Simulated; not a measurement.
These are results of an electronic-structure code, DFT PBE, scalar-relativistic, plane waves, PAW, not measurements. All cells share a 420 eV cutoff and Γ-centred k meshes spaced at most about 0.3 Å⁻¹ (about 0.25 or finer for metals, 2π included). Spin is collinear in cells that carry moments; the others ran without spin or lost their moments.

These are static total energies at zero pressure.

Problem. Order these relaxed structures of TiNb2Te4 by energy, lowest first, with the energy over the lowest of them.
A.
(parallel moments up to 0.7 μB)
Space group C2/m (No. 12). a = 14.662 Å, b = 3.757 Å, c = 6.624 Å, α = 90.00°, β = 110.01°, γ = 90.00°
| atom | site | symmetry | x | y | z |
| --- | --- | --- | --- | --- | --- |
| Nb | 4i | m | 0.2410 | 0.0000 | 0.3094 |
| Ti | 2a | 2/m | 0.0000 | 0.0000 | 0.0000 |
| Te | 4i | m | 0.4039 | 0.0000 | 0.6804 |
| Te | 4i | m | 0.3512 | 0.5000 | 0.1592 |

B.
(no moments)
Space group P3m1 (No. 156). a = 3.634 Å, b = 3.634 Å, c = 16.273 Å, α = 90.00°, β = 90.00°, γ = 120.00°
| atom | site | symmetry | x | y | z |
| --- | --- | --- | --- | --- | --- |
| Ti | 1b | 3m. | 0.3333 | 0.6667 | 0.9948 |
| Nb | 1a | 3m. | 0.0000 | 0.0000 | 0.2349 |
| Nb | 1b | 3m. | 0.3333 | 0.6667 | 0.7688 |
| Te | 1c | 3m. | 0.6667 | 0.3333 | 0.1137 |
| Te | 1c | 3m. | 0.6667 | 0.3333 | 0.8848 |
| Te | 1c | 3m. | 0.6667 | 0.3333 | 0.6544 |
| Te | 1c | 3m. | 0.6667 | 0.3333 | 0.3488 |

Solution. A (0 meV/atom), B (77 meV/atom). Counting Te atoms around Nb and Ti (those within 1.25 times the shortest such distance or 1.15 times the sum of covalent radii): A has Ti 6, Nb 6; B has Ti 6, Nb 6. Both come from invented guesses.

No dispersion correction is applied, so the spacing and binding between layers, chains or molecules are poorly described (P3m1), and this can change margins and order among such cells. Spin–orbit coupling, which can matter for Te, is left out. Another magnetic order may lie lower. Cells relaxed within their symmetry can be saddle points. Some types were kept out of the candidates beforehand, so the set may lack a known form.
